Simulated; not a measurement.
Level of theory: DFT PBE, scalar-relativistic, plane waves, PAW. All cells share a 420 eV cutoff and Γ-centred k meshes spaced at most about 0.3 Å⁻¹ (about 0.25 or finer for metals, 2π included). No spin polarisation.

These are static total energies at zero pressure.

Question: Order these relaxed structures of BeCd₂S₃ by energy, lowest first, with the energy over the lowest of them.
A.

Space group Cmmm (No. 65). a = 3.479 Å, b = 24.286 Å, c = 3.531 Å, α = 90.00°, β = 90.00°, γ = 90.00°
```tsv
atom	site	symmetry	x	y	z
Be	2a	mmm	0.0000	0.0000	0.0000
Cd	4j	m2m	0.0000	0.8616	0.5000
S	2c	mmm	0.5000	0.0000	0.5000
S	4i	m2m	0.0000	0.6585	0.0000
```

B.

Space group Cmc2_1 (No. 36). a = 11.813 Å, b = 6.832 Å, c = 6.353 Å, α = 90.00°, β = 90.00°, γ = 90.00°
| atom | site | symmetry | x | y | z |
| --- | --- | --- | --- | --- | --- |
| Be | 4a | m.. | 0.5000 | 0.6528 | 0.4985 |
| Cd | 8b | 1 | 0.6590 | 0.1736 | 0.4955 |
| S | 8b | 1 | 0.6459 | 0.8104 | 0.5936 |
| S | 4a | m.. | 0.5000 | 0.3781 | 0.6579 |

C.

Space group Cc (No. 9). a = 6.762 Å, b = 11.931 Å, c = 6.680 Å, α = 90.00°, β = 107.89°, γ = 90.00°
| atom | site | symmetry | x | y | z |
| --- | --- | --- | --- | --- | --- |
| Be | 4a | 1 | 0.5037 | 0.4244 | 0.5063 |
| Cd | 4a | 1 | 0.5048 | 0.0858 | 0.5017 |
| Cd | 4a | 1 | 0.9968 | 0.2398 | 0.5006 |
| S | 4a | 1 | 0.8323 | 0.4147 | 0.6033 |
| S | 4a | 1 | 0.9003 | 0.0609 | 0.6613 |
| S | 4a | 1 | 0.3871 | 0.2756 | 0.6020 |

Answer: B (0 meV/atom), C (16 meV/atom), A (725 meV/atom). Counting S atoms around Be and Cd (those within 1.25 times the shortest such distance or 1.15 times the sum of covalent radii, 1.27 where that leaves under three; the shortest distance is added where it exceeds 1.18 times the sum of covalent radii): B has Be 4, Cd 4; C has Be 4, Cd 4; A has Be 4 from 2.5 Å, Cd 4. All come from invented guesses.

The k mesh leaves some 4 meV/atom of noise in the energy of each metallic cell. No dispersion correction is applied, so the spacing and binding between layers, chains or molecules are poorly described (Cmmm), and this can change margins and order among such cells. Cells relaxed within their symmetry can be saddle points. Some candidate types were left out of the draw beforehand, so a known form may be missing.
